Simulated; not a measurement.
**Cs$_{2}$PtI$_{6}$: reading a single point**

```yaml
crystal:
  lattice:
    - [0.00000, 5.65910, 5.65910]
    - [5.65910, 0.00000, 5.65910]
    - [5.65910, 5.65910, 0.00000]
  atoms:
    - { symbol: Cs, position: [0.25000, 0.25000, 0.25000] }
    - { symbol: Cs, position: [0.75000, 0.75000, 0.75000] }
    - { symbol: I, position: [0.23920, 0.23920, 0.76080] }
    - { symbol: I, position: [0.76080, 0.76080, 0.23920] }
    - { symbol: I, position: [0.76080, 0.23920, 0.23920] }
    - { symbol: I, position: [0.23920, 0.76080, 0.76080] }
    - { symbol: I, position: [0.23920, 0.76080, 0.23920] }
    - { symbol: I, position: [0.76080, 0.23920, 0.76080] }
    - { symbol: Pt, position: [0.00000, 0.00000, 0.00000] }
```

Method: r2SCAN, no spin polarisation; PAW, plane waves to 500 eV, 4×4×4 Γ-centred mesh, cold occupations (width 0.0394 eV), atoms fixed.

Problem. Give the Bader charges.

Solution. Bader charges in e: Cs +0.82, Pt +0.16, I -0.30. In the mean Cs gives up most and I takes most.

Problem. What is the character of the valence top and the conduction bottom?

Solution. Within 0.7 eV of the edges, the states project mainly on I p (95 %) below the gap and on I p (64 %) and Pt d (31 %) above it.

Problem. Describe some of the short contacts.

Solution. I–Pt at 2.71 Å: least valence density 0.47 e/Å³ and ELF 0.45 there. Cs–I at 4.00 Å: least valence density 0.05 e/Å³ and ELF 0.03 there, a closed-shell (ionic or weak) contact. These are pseudo-fields; inside the PAW spheres they differ from the all-electron ones.

Problem. Which atom feels the largest force, and which way?

Solution. The largest is on I7 (and as large on other atoms): 0.13 eV/Å, components (0.00, -0.13, 0.00). It makes 0° with the line to a nearest neighbour, Pt9 at 2.71 Å, pointing towards it.

Problem. What is the formation energy?

Solution. -0.97 eV an atom against the elements' usual phases (free molecules for gases, crystals otherwise, with no correction for O₂ or N₂), so it is bound against them; other compounds may still compete. Relaxing would lower it.

Problem. Metal or insulator? Give the gap.

Solution. The gap is 0.53 eV, indirect (the least direct gap found is 0.57 eV).

Problem. Is the cell too large or too small?

Solution. The pressure is 0.6 GPa (compression positive), so with the atoms held at these fractions the cell would first expand.

Origin: a known structure type with other elements, at an estimated volume, so it need not be a known compound. Caveats: no spin-orbit coupling, which can shift this gap by tenths of an eV.

The run behind this (9 atoms in its input) needed 90 s on one thread (processor not recorded). The program was a development build.
